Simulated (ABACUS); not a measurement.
Write an ASE script for ABACUS 3.10.1 that does the following.

* Task: single point
* Functional: PBE
* Potentials or basis: PseudoDojo NC FR 0.4 PBE standard
* Cutoff: 1361 eV
* Density cutoff: 5442 eV
* Basis: DZP LCAO (the cutoffs set its grid)
* k mesh: 7 × 7 × 7
* Occupations: fermi-dirac, width 0.05 eV
* Spin: spin-orbit coupling, no magnetisation
* Radial cutoff of the potentials (pseudo_rcut): 7 bohr
* Orbital files: Pt Pt_confined-atom_7au_3s2p2d1f.orb, B B_confined-atom_7au_2s2p1d.orb
* SCF threshold on the density: 1e-07
* Max SCF steps: 100
* Eigensolver: genelpa
* Mixing: broyden
* Mixing share: 0.4
* Symmetry key: 0
* Bands: 42

The structure of BPt lies in POSCAR:

```
BPt
1.0
   -1.6113195500      1.6113195500      2.2516265200
    1.6113195500     -1.6113195500      2.2516265200
    1.6113195500      1.6113195500     -2.2516265200
B Pt
1 1
Direct
    0.5000000000      0.5000000000      0.0000000000
    0.0000000000      0.0000000000      0.0000000000
```

The cell was built by a generator and needn't be a form met in nature.

The input as run:

run_abacus.py

```python
"""ABACUS run from a structure file: ASE reads it, the script writes STRU, KPT and INPUT."""
import re
import subprocess
from ase.io import read
from ase.units import Bohr

atoms = read("POSCAR")
atoms = atoms[(-atoms.numbers).argsort(kind="stable")]  # ABACUS lists atoms element by element
pseudo = {'Pt': 'Pt.upf', 'B': 'B.upf'}
orbital = {'Pt': 'Pt_confined-atom_7au_3s2p2d1f.orb', 'B': 'B_confined-atom_7au_2s2p1d.orb'}
magmoms = None
kmesh = [7, 7, 7]
params = {
    'suffix': 'BPt',
    'calculation': 'scf',
    'basis_type': 'lcao',
    'pseudo_dir': './',
    'orbital_dir': './',
    'symmetry': 0,
    'dft_functional': 'pbe',
    'ecutwfc': 100,
    'pseudo_rcut': 7,
    'nspin': 4,
    'nbands': 42,
    'ks_solver': 'genelpa',
    'smearing_method': 'fd',
    'smearing_sigma': 0.00367493,
    'scf_thr': 1e-07,
    'scf_nmax': 100,
    'mixing_type': 'broyden',
    'mixing_beta': 0.4,
    'cal_force': 1,
    'cal_stress': 1,
    'noncolin': 0,
    'lspinorb': 1,
    'out_mul': 1,
    'out_chg': 1,
}

symbols = atoms.get_chemical_symbols()
elements = list(dict.fromkeys(symbols))
lines = ["ATOMIC_SPECIES"] + [f"{e} {atoms.get_masses()[symbols.index(e)]:.4f} {pseudo[e]}" for e in elements]
if orbital:
    lines += ["", "NUMERICAL_ORBITAL"] + [orbital[e] for e in elements]
lines += ["", "LATTICE_CONSTANT", f"{1 / Bohr:.10f}", "", "LATTICE_VECTORS"]
lines += [" ".join(f"{x:.10f}" for x in v) for v in atoms.cell]
lines += ["", "ATOMIC_POSITIONS", "Direct"]
for e in elements:
    lines += ["", e, "0.0", str(symbols.count(e))]
    for i, p in enumerate(atoms.get_scaled_positions(wrap=False)):
        if symbols[i] == e:
            mag = "" if magmoms is None else " mag " + " ".join(str(x) for x in (magmoms[i] if isinstance(magmoms[i], list) else [magmoms[i]]))
            lines.append(" ".join(f"{x:.10f}" for x in p) + " 1 1 1" + mag)
open("STRU", "w").write("\n".join(lines) + "\n")
open("KPT", "w").write("K_POINTS\n0\nGamma\n%d %d %d 0 0 0\n" % tuple(kmesh))
open("INPUT", "w").write("INPUT_PARAMETERS\n" + "".join(f"{k:<20s}{v}\n" for k, v in params.items()))

done = subprocess.run(['mpirun', '-np', '4', 'abacus'])
if done.returncode:
    raise SystemExit(done.returncode)
log = open("OUT.BPt/running_scf.log").read()
print("final energy (eV):", re.findall(r"FINAL_ETOT_IS (\S+)", log))
```

Potentials or basis: PseudoDojo NC FR 0.4 PBE standard, DZP LCAO (the cutoffs set its grid).

Launch:

```console
$ OMP_NUM_THREADS=1 python run_abacus.py > log
```

It gave:

```
Pressure               : -2.2 GPa
Band gap on the k mesh : none (metal or under the smearing width)
```

Caveat: the k mesh is coarse (spacing up to 0.39 Å⁻¹), so the values aren't converged; the atomic orbitals were generated for these runs and aren't a published set; the basis of atomic orbitals isn't converged, which shifts pressures, moduli and gaps.

It took 25 s on 4 MPI ranks on Intel(R) Xeon(R) 6975P-C (Granite Rapids), on a shared host, peak memory 0.92 GiB a rank.
